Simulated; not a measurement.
HfS2 built on the CdI2 prototype, relaxed with r2SCAN+rVV10 in a PAW code. It is trigonal, P-3m1 (No. 164); conventional cell a = 3.630 Å, c = 5.878 Å, 22.36 Å³ an atom. Around Hf lie 6 S at 2.54 Å; around S lie 3 Hf at 2.54 Å.

The axes x, y and z are those of this cell:
```xyz
3
Lattice="3.6303 0.0000 0.0000 -1.8151 3.1439 0.0000 0.0000 0.0000 5.8784" Properties=species:S:1:pos:R:3 pbc="T T T"
Hf    0.0000    0.0000    0.0000
S     0.0000    2.0960    1.4380
S     1.8151    1.0480    4.4403
```

Unstrained: PBE gives an indirect gap of 1.027 eV, from k = (-0.083, 0.003, 0.003) to L; the least direct gap is 1.893 eV at k = (0, 1/4, 1/4). The r2SCAN gap is indirect, 1.345 eV (k = (-0.083, 0.003, 0.003) to L), below the direct gap of 2.241 eV at k = (0, 1/4, 1/4). HSE06 gives an indirect gap of 1.851 eV, from k = (-0.083, 0.003, 0.003) to L; the least direct gap is 2.821 eV at k = (0, 1/4, 1/4). Meshes: PBE 12×12×4, r2SCAN 12×12×4, HSE06 6×6×4. Strains are changes of length per length, and xy shears are angles. After each strain the atoms were relaxed again with r2SCAN+rVV10 within the symmetry that the strain leaves, so tilts or polar shifts that break it weren't tested; points keep the names that they have in the unstrained zone. Spin-unpolarised throughout; all numbers are computed.

(1) Apply xy shear, engineering strain (angle) +3.0 %. How far does the gap move, against the unstrained cell?

(2) Estimate what uniaxial +1.0 % along z, other directions held does to the gap.

(3) For epitaxial -5.0 % in the xy plane, how far does the free direction move, and what happens to the gap?

(4) Estimate what isotropic +4.0 % on every length does to the gap.

(5) Apply isotropic -4.0 % on every length. How far does the gap move, against the unstrained cell?

(6) Order the strained cells by their HSE06 gap, smallest first.
A. xy shear, engineering strain (angle) +3.0 %
B. isotropic +4.0 % on every length
C. isotropic -4.0 % on every length
D. epitaxial -5.0 % in the xy plane
E. uniaxial +1.0 % along z, other directions held

## Answers

(1) PBE: the gap goes from 1.027 to 0.976 eV (-0.051 eV); the edges go from (-0.083, 0.003, 0.003) → L to (-0.073, 0.099, 0) → L. r2SCAN: the gap goes from 1.345 to 1.289 eV (-0.056 eV); the edges go from (-0.083, 0.003, 0.003) → L to (-0.073, 0.099, 0) → L. HSE06: the gap goes from 1.851 to 1.791 eV (-0.060 eV); the edges go from (-0.083, 0.003, 0.003) → L to (-0.073, 0.099, 0) → L.

(2) PBE: the gap goes from 1.027 to 1.070 eV (+0.043 eV); the edges go from (-0.083, 0.003, 0.003) → L to (-0.109, 0.052, 0) → L. r2SCAN: the gap goes from 1.345 to 1.390 eV (+0.045 eV); the edges go from (-0.083, 0.003, 0.003) → L to (-0.109, 0.052, 0) → L. HSE06: the gap goes from 1.851 to 1.898 eV (+0.047 eV); the edges go from (-0.083, 0.003, 0.003) → L to (-0.109, 0.052, 0) → L.

(3) The normal strain at zero normal stress is +1.99 %, 0.40 of the in-plane strain with the sign turned. PBE: the gap goes from 1.027 to 0.356 eV (-0.671 eV); the edges go from (-0.083, 0.003, 0.003) → L to Γ → L. r2SCAN: the gap goes from 1.345 to 0.663 eV (-0.682 eV); the edges go from (-0.083, 0.003, 0.003) → L to Γ → L. HSE06: the gap goes from 1.851 to 1.092 eV (-0.759 eV); the edges go from (-0.083, 0.003, 0.003) → L to Γ → L.

(4) PBE: the gap goes from 1.027 to 1.390 eV (+0.363 eV); the edges go from (-0.083, 0.003, 0.003) → L to Γ–K (0.22) → L. r2SCAN: the gap goes from 1.345 to 1.718 eV (+0.373 eV); the edges go from (-0.083, 0.003, 0.003) → L to Γ–K (0.22) → L. HSE06: the gap goes from 1.851 to 2.262 eV (+0.411 eV); the edges go from (-0.083, 0.003, 0.003) → L to Γ–K (0.22) → L.

(5) PBE: the gap goes from 1.027 to 0.453 eV (-0.574 eV); the edges go from (-0.083, 0.003, 0.003) → L to Γ → L. r2SCAN: the gap goes from 1.345 to 0.754 eV (-0.591 eV); the edges go from (-0.083, 0.003, 0.003) → L to Γ → L. HSE06: the gap goes from 1.851 to 1.191 eV (-0.660 eV); the edges go from (-0.083, 0.003, 0.003) → L to Γ → L.

(6) D (1.09 eV), C (1.19 eV), A (1.79 eV), E (1.90 eV), B (2.26 eV).

No spin-orbit coupling is included; it can move band edges with weight on the heavy atoms by tenths of an eV.

Where an edge lies off the special points, it is a point of the mesh or the k point where a search put PBE's edge or least direct gap, reused for the other functionals, whose own edges may lie a little apart.

Coordinates of k points refer to the reciprocal vectors of the primitive cell of the runs.

The meshes of the hybrids are coarse, so their gaps aren't converged to the digits shown.

Wall-clock times with 3 atoms in the input: PBE single point (6 runs), 4.2 to 16 s each; r2SCAN single point (6 runs), 8.1 to 35 s each; HSE06 single point (6 runs), 2.1 to 4.3 min each. They ran on 4 threads of Intel Xeon at 2.5 GHz (Skylake/Cascade Lake). Launch command: `dft run input.yaml --threads 4 --pin off --max-ram 4608MiB --backend cpu --events-out ev --progress --plain --runs-dir out`. The times give a sense of scale, and aren't a controlled comparison. The hosts were shared, so the times are rough. The program was a development build.
